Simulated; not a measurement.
## Property card for HfTiO4

The calculation used DFT PBE, scalar-relativistic, plane waves, PAW.

Settings: cutoff 420 eV, Γ-centred mesh 10×10×10 on the computed 6-atom cell, Gaussian smearing of 0.02 eV; no spin polarisation.

The structure is relaxed at this level of theory with its symmetry kept, and needn't be the ground state of this composition.

```cif
data_structure
_symmetry_space_group_name_H-M 'I-4m2'
_symmetry_Int_Tables_number 119
_cell_length_a 3.9142
_cell_length_b 3.9142
_cell_length_c 10.1817
_cell_angle_alpha 90.000
_cell_angle_beta 90.000
_cell_angle_gamma 90.000
_cell_volume 155.99
loop_
_atom_site_label
_atom_site_type_symbol
_atom_site_symmetry_multiplicity
_atom_site_Wyckoff_symbol
_atom_site_fract_x
_atom_site_fract_y
_atom_site_fract_z
_atom_site_occupancy
Hf1 Hf 2 a 0.00000 0.00000 0.00000 1
Ti1 Ti 2 c 0.00000 0.50000 0.25000 1
O1 O 4 e 0.00000 0.00000 0.21257 1
O2 O 4 f 0.00000 0.50000 0.44504 1
```

| Property | Result |
| --- | --- |
| Space group | I-4m2 (No. 119) |
| Volume per atom | 13.00 Å³ |
| Formation energy from the elements' standard states (uncorrected) | -3.229 eV/atom |
| Kohn–Sham band gap | 2.22 eV, indirect from X to Γ |
| Orbital (Löwdin) character of the top 1 eV of the valence band | O 2p 94 % |
| Orbital (Löwdin) character of the lowest 1 eV of the conduction band | Ti 3d 85 %, O 2p 10 % |
| Electron masses at the edge by direction of the standard setting (m_e; one valley, along these axes only; no spin-orbit coupling) | x: 0.56; y: 0.56; z: 10 |
| Hole masses at the edge by direction of the standard setting (m_e; one valley, along these axes only; no spin-orbit coupling) | x: 3.1; y: 3.1; z: 2.0 |
| Bader charge by site (e) | Hf (1 in the cell) 2.64, Ti (1 in the cell) 2.28, O (2 in the cell) -1.20, O (2 in the cell) -1.26 |

Spin-orbit coupling is left out, which matters for the bands of heavy elements.

A magnetic start lost its moments in a first run, so spin was left out; other magnetic orders weren't tried.

The cell was found from a structure generator's guess, not taken from experiment. Kohn–Sham gaps at this level usually fall short of measured ones. Löwdin shares on free-atom orbitals overweight diffuse shells in the empty bands.

Wall time of the runs with 6 atoms in the input, where recorded: PBE single point (2 runs), 70 s to 7.3 min each; PBE cell relaxation, 5.4 min. They ran on one thread of Intel Xeon at 2.5 GHz (Skylake/Cascade Lake). Launch command: `dft run input.yaml --threads 1 --pin off --max-ram 2560MiB --backend cpu --events-out ev --progress --plain --runs-dir out`. The times give a sense of scale, and aren't a controlled comparison. The hosts were shared with other jobs. The program was a development build.
